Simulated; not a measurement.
Start of a relaxation of P:

```
CELL_PARAMETERS angstrom
2.96938 0.00000 0.00000
-1.48469 2.57156 0.00000
0.00000 0.00000 11.87787
ATOMIC_POSITIONS crystal
P 0.00000 0.00000 0.25000
P 0.00000 0.00000 0.75000
P 0.00000 0.00000 0.50000
P 0.00000 0.00000 0.00000
P 0.33333 0.66667 0.36985
P 0.66667 0.33333 0.63015
P 0.66667 0.33333 0.86985
P 0.33333 0.66667 0.13015
```

All numbers below come from an electronic-structure code, DFT PBE, scalar-relativistic, plane waves, PAW. Cutoff 420 eV, Gaussian smearing, Γ-centred meshes. Cell and atoms relax first on a coarse mesh and then on a finer one. In between, the cell is made exact in the group found at 0.06 Å. In metals the finer mesh still leaves noise of several meV/atom or more. The steps can't lower the symmetry of their start. No spin polarisation.

A guess keeps its type if space group and coordination stay and the shape of the cell changes little (axis ratios within about 15 %, angles within 6°); the volume may change.

**Question.** Does it keep its structure type, or change into something else?

**Answer.** It keeps its type. The symmetry stays P6_3/mmc (No. 194). The volume per atom grows by 33.7 %, from 11.3 to 15.2 Å³. The shortest distance goes from 2.23 Å (P–P) to 2.45 Å (P–P). The ratio c/a of the conventional cell changes by a factor of 0.95. Counting neighbours within 15 % of an atom's shortest distance, the start has P 6 and the end P 6.

The last run used a 12×12×4 mesh (in the run's order of axes) for its 8-atom cell and Gaussian smearing of 0.10 eV. A structure relaxed within its symmetry needn't be a true minimum. Another cell of P relaxed alike, in Pm-3m, lies 256 meV/atom lower, so this cell isn't the stable form at this level.

Wall-clock times, where recorded: PBE single point (8 atoms), 2.6 s; PBE cell relaxation (3 runs), 11 to 80 s each. They ran on one thread of Arm Neoverse V1 or Arm Neoverse V2. Launch command: `dft run input.yaml --threads 1 --pin off --max-ram 2560MiB --backend cpu --events-out ev --progress --plain --runs-dir out`. The times give a sense of scale, and aren't a controlled comparison. The hosts were shared, and the program was a development build.
